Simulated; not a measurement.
# Sn₅H polymorphs, one row open

Theory: DFT PBE, scalar-relativistic, plane waves, PAW. All cells share a 420 eV cutoff and Γ-centred k meshes spaced about 0.3 Å⁻¹ or finer (0.25 for metals, 2π included). No spin polarisation.

Temperature and zero-point effects are left out. Rows are sorted by volume; energies count from the lowest form computed. Coordination counts Sn atoms around H (those within 1.25 times the shortest such distance or 1.15 times the sum of covalent radii, 1.27 where that leaves under three; the shortest distance is added where it exceeds 1.18 times the sum of covalent radii).

```csv
row,form,source,atoms,coordination,V (Å³/atom),gap on mesh (eV),ΔE (meV/atom)
1,R-3m,invented,6,H 6 from 2.5 Å,23.8,0,?
2,I4/mmm,invented,6,H 6,23.9,0,144
3,R-3m,invented,6,H 2,24.1,0,119
4,P-6m2,invented,6,H 6 from 2.5 Å,24.4,0,151
5,P-3m1,invented,12,H 1,33.4,0.09,0
```

The cell of row 1:

```
CELL_PARAMETERS angstrom
1.69204 0.97690 14.41673
-1.69204 0.97690 14.41673
0.00000 -1.95380 14.41673
ATOMIC_POSITIONS crystal
Sn 0.00000 0.00000 0.00000
Sn 0.60060 0.60060 0.60060
Sn 0.20256 0.20256 0.20256
Sn 0.79744 0.79744 0.79744
Sn 0.39940 0.39940 0.39940
H 0.50000 0.50000 0.50000
```

Problem. How far above the lowest form does the open row lie?

Solution. 152 meV/atom, which puts it level, within the accuracy, with row 4, the highest in the table. Counting Sn atoms around H, row 1 has H 6 from 2.5 Å and the lowest form (row 5) has H 1.

An observed structure of this formula, if there is one, may be missing.

The k mesh leaves some 4 meV/atom of noise in the energy of each metallic cell. Weakly bound directions are ill-defined at this level, which has no dispersion term (P-3m1), and this can change margins and order among such cells. Kohn–Sham gaps at this level usually fall short of measured ones. With hydrogen, zero-point motion can shift such differences by 10 meV/atom or more. Cells relaxed within their symmetry can be saddle points. Some types were kept out of the candidates beforehand, so the set may lack a known form.

Run times: 10 of the runs behind this (PBE cell relaxation; inputs of 6 to 12 atoms) took 22 s to 9.7 min of wall time each (median 61 s), on one thread of Arm Neoverse V2. Launch command: `dft run input.yaml --threads 1 --pin off --max-ram 2560MiB --backend cpu --events-out ev --progress --plain --runs-dir out`. The hosts were shared, so the times are rough. The program was a development build.
